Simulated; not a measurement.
**Piezoelectric tensor of Al3GaN4**

Level of theory: DFT PBE, scalar-relativistic, plane waves, PAW. Cutoff 420 eV, 12×12×4 k-points (Γ-centred), fixed occupations. No spin polarisation.

The cell, relaxed at this level:
```
CELL_PARAMETERS angstrom
3.15122 0.00000 0.00000
-1.57561 2.72904 0.00000
0.00000 0.00000 10.16248
ATOMIC_POSITIONS crystal
Al 0.66667 0.33333 0.00222
Al 0.66667 0.33333 0.49475
Al 0.00000 0.00000 0.24868
Ga 0.00000 0.00000 0.74944
N 0.66667 0.33333 0.19039
N 0.66667 0.33333 0.68284
N 0.00000 0.00000 0.43673
N 0.00000 0.00000 0.94496
```

It was reached by relaxing an invented guess, and it needn't be the stable form of this composition.

(1) Give the relaxed-ion proper piezoelectric stress tensor e_iJ (C/m², Voigt columns xx yy zz yz xz xy).

(2) With the elastic constants (GPa, Voigt order)
```
360.0 123.8  92.2   1.1   0.0   0.0
123.8 360.0  92.2  -1.1   0.0   0.0
 92.2  92.2 359.9   0.0   0.0   0.0
  1.1  -1.1   0.0 103.4   0.0   0.0
  0.0   0.0   0.0   0.0 103.4   1.1
  0.0   0.0   0.0   0.0   1.1 118.1
```
find the strain coefficients d = e·C⁻¹ (pC/N).

Results:

(1)
```
x    0.00  0.00  0.00  0.00 -0.29  0.02
y    0.02 -0.02  0.00 -0.29  0.00  0.00
z   -0.52 -0.52  1.19  0.00  0.00  0.00
```
Signs follow the orientation of the cell as given.

(2)
```
x    0.00  0.00  0.00  0.00 -2.77  0.21
y    0.10 -0.10  0.00 -2.77  0.00  0.00
z   -1.89 -1.89  4.28  0.00  0.00  0.00
```

The PBE elastic-constant run behind this (8 atoms in its input) needed 8.8 min of wall time on 4 threads of Arm Neoverse V2, with a peak memory of 0.88 GiB. The command was `dft run input.yaml --threads 4 --pin off --max-ram 8192MiB --backend cpu --events-out ev --progress --plain --runs-dir out`. The host was shared with other jobs. The program was a development build.
